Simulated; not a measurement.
**Polymorphs of TiW2N3**

Level of theory: DFT PBE, scalar-relativistic, plane waves, PAW. All cells share a 420 eV cutoff and Γ-centred k meshes spaced at most about 0.3 Å⁻¹ (about 0.25 or finer for metals, 2π included). No spin polarisation.

Energies over the elements count from the elements' standard structures at the same level (N₂ as a molecule), with no fitted energy shifts.

All energies are static (0 K, no zero-point motion). Only the structures computed here compete, so a lower one can exist. These runs have no spin–orbit coupling, which can matter for W.

Invented guesses were relaxed alike, and ends that match in structure were merged. ΔE counts from the first row. Coordination counts N atoms around Ti and W (those within 1.25 times the shortest such distance or 1.15 times the sum of covalent radii). The ends were matched against large subsets of the Crystallography Open Database and the Materials Project, so a missing match doesn't prove that a structure is unreported.

```csv
#,reached from,type and space group,atoms,Å³/atom,coordination,ΔE (meV/atom),gap on mesh (eV),in databases
1,Ti and W ordered on tungsten carbide sites,P-62m (No. 189),6,10.1,"Ti 6, W 6",0,0.00,no match
2,Ti and W ordered on tungsten carbide sites,P-6m2 (No. 187),6,10.1,"Ti 6, W 6",61,0.00,no match
3,Ti and W ordered on rock salt sites,P-3m1 (No. 164),6,10.0,"Ti 6, W 6",270,0.00,no match
```

The lowest: Space group P-62m (No. 189), hexagonal, a = 4.974 Å, c = 2.814 Å. Around Ti lie 6 N at 2.17 Å, 2 Ti at 2.81 Å and 6 W at 2.87 Å; W has 6 N at 2.18 Å, 5 W at 2.81–2.87 Å and 3 Ti at 2.87 Å; around N lie 2 Ti at 2.17 Å and 4 W at 2.18 Å. Its energy over the elements is −0.74 eV/atom. Whether it is stable depends on the other phases of the system, which aren't compared here. An observed structure of this formula, if there is one, may be missing.

```
Ti W N
1.0
     4.97442    0.00000    0.00000
    -2.48721    4.30797    0.00000
     0.00000    0.00000    2.81436
Ti W N
1 2 3
Direct
  0.00000 0.00000 0.50000
  0.66667 0.33333 0.50000
  0.33333 0.66667 0.50000
  0.66758 0.00000 0.00000
  0.33242 0.33242 0.00000
  0.00000 0.66758 0.00000
```

The second: Space group P-6m2 (No. 187), hexagonal, a = 2.879 Å, c = 8.473 Å. Ti has 6 N at 2.20 Å, 2 W at 2.80 Å and 6 Ti at 2.88 Å; W has 6 N at 2.14–2.20 Å, 1 Ti at 2.80 Å and 7 W at 2.87–2.88 Å; N on a site of symmetry -6m2 has 6 W at 2.20 Å; around N on a site of symmetry 3m lie 3 W at 2.14 Å and 3 Ti at 2.20 Å. Counting N atoms around Ti and W, the first and the second both have Ti 6, W 6. Cells relaxed within their symmetry can be saddle points.

```
Ti W N
1.0
     2.87870    0.00000    0.00000
    -1.43935    2.49303    0.00000
     0.00000    0.00000    8.47278
Ti W N
1 2 3
Direct
  0.00000 0.00000 0.50000
  0.00000 0.00000 0.16952
  0.00000 0.00000 0.83048
  0.66667 0.33333 0.00000
  0.66667 0.33333 0.32946
  0.66667 0.33333 0.67054
```

Some structure types and database cells were kept out of the candidates from the start, so a known form may be missing.
